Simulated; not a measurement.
## Is this B₆C structure a true minimum?

The cell was found from a structure generator's guess, not taken from experiment.

These are results of DFT PBE, scalar-relativistic, plane waves, PAW, not measurements. Plane waves to 420 eV, a k mesh through Γ of 10×10×6 on the computed 7-atom cell and Gaussian smearing (0.10 eV); no spin polarisation.

The cell below (7 atoms, space group P4/mmm (No. 123)) is relaxed within its symmetry.

```yaml
crystal:
  lattice:
    - [2.90136, 0.00000, 0.00000]
    - [0.00000, 2.90136, 0.00000]
    - [0.00000, 0.00000, 5.76143]
  atoms:
    - { symbol: B, position: [0.00000, 0.50000, 0.30354] }
    - { symbol: B, position: [0.50000, 0.00000, 0.30354] }
    - { symbol: B, position: [0.00000, 0.50000, 0.69646] }
    - { symbol: B, position: [0.50000, 0.00000, 0.69646] }
    - { symbol: B, position: [0.00000, 0.00000, 0.14790] }
    - { symbol: B, position: [0.00000, 0.00000, 0.85210] }
    - { symbol: C, position: [0.50000, 0.50000, 0.50000] }
```

For the test it was strained at random (σ = 1.5 % a component), the atoms were moved at random (σ = 0.05 Å), and all was relaxed again on a coarse 8×8×4 mesh (in the run’s order of axes) with 0.20 eV smearing, with no symmetry imposed.

Task: Is the structure stable against such a distortion?

Result: It doesn't return. The energy falls by 189 meV/atom on that mesh, the volume changes by 1.8 %, and the end has space group P1 (No. 1) at a loose tolerance. Relaxed again on a 12×12×6 mesh with 0.10 eV smearing, the new structure lies 189 meV/atom below the first (mesh in the axes of the run's cell; the cell below is made exact in the group named). Space group P1 (No. 1), triclinic, a = 2.911 Å, b = 2.912 Å, c = 6.103 Å, α = 83.8°, β = 81.8°, γ = 75.2°. Around B on its first site lie 4 B at 1.69–1.83 Å, 1 C at 1.75 Å and 1 B at 1.94 Å; around B on its second site lie 1 C at 1.68 Å, 4 B at 1.72–1.83 Å and 1 B at 1.94 Å; B on its third site has 2 C at 1.74–1.75 Å and 4 B at 1.75–1.78 Å; C is surrounded by 6 B at 1.68–1.75 Å; 3 more sites not described.

```
B C
1.0
     2.91140    0.00000    0.00000
     0.74583    2.81495    0.00000
     0.86702    0.45274    6.02360
B C
6 1
Cartesian
  1.1210 1.8790 4.2749
  2.5203 0.8457 4.2670
  3.3404 1.3592 1.8280
  2.2528 2.7588 1.8628
  1.0003 0.4697 5.2039
  3.7076 2.7623 0.8517
  1.8925 1.3623 2.7943
```

Wall times with 7 atoms in the input, where recorded: PBE single point, 4.1 s; PBE cell relaxation (3 runs), 58 s to 10 min each. They ran on one thread of Arm Neoverse N1. Launch command: `dft run input.yaml --threads 1 --pin off --max-ram 2560MiB --backend cpu --events-out ev --progress --plain --runs-dir out`. Each time covers all that its run computed. The hosts were shared with other jobs. The program was a development build.
